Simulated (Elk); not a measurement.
# A metal with nuclear charge 3.19 (Li–Be)

Fractional nuclear charges stand for the mean of neighbouring elements (the virtual-crystal approximation); no such atom exists.

Elk 11.2.3 (with local patches), all-electron APW+lo, LDA, scalar-relativistic bands, R·Kmax = 7.5, lmax = 8, energies extrapolated to zero smearing, Fermi–Dirac smearing of 0.082 eV, spheres of 2.60 bohr, meshes bcc 16×16×16, fcc 16×16×16, hcp 15×15×8; all structures at 18.75 Å³/atom, hcp at c/a = 1.62. For eight real non-magnetic metals such differences agreed with a second LAPW code within 2 meV/atom on the same meshes, but the meshes themselves leave up to 10 meV/atom. N(EF) comes from the interpolated density of states. The volume was set, not relaxed.

```csv
structure,"E − E(bcc, no spin) (meV/atom)","N(EF), interpolated DOS (states/eV/atom)"
bcc,0.0,0.53
fcc,-3.5,?
hcp,-5.6,?
```

(1) Give the missing entry: row "hcp", column "N(EF), interpolated DOS (states/eV/atom)".

(2) Give the missing entry: row "fcc", column "N(EF), interpolated DOS (states/eV/atom)".

## Answers

(1) 0.45.

(2) 0.47.

Timing: 3 timed runs behind this needed 7.9 to 18 s of wall time each, on one thread of Arm Neoverse N1. Launch command: `OMP_NUM_THREADS=1 elk`. The hosts were shared, so the times are rough.
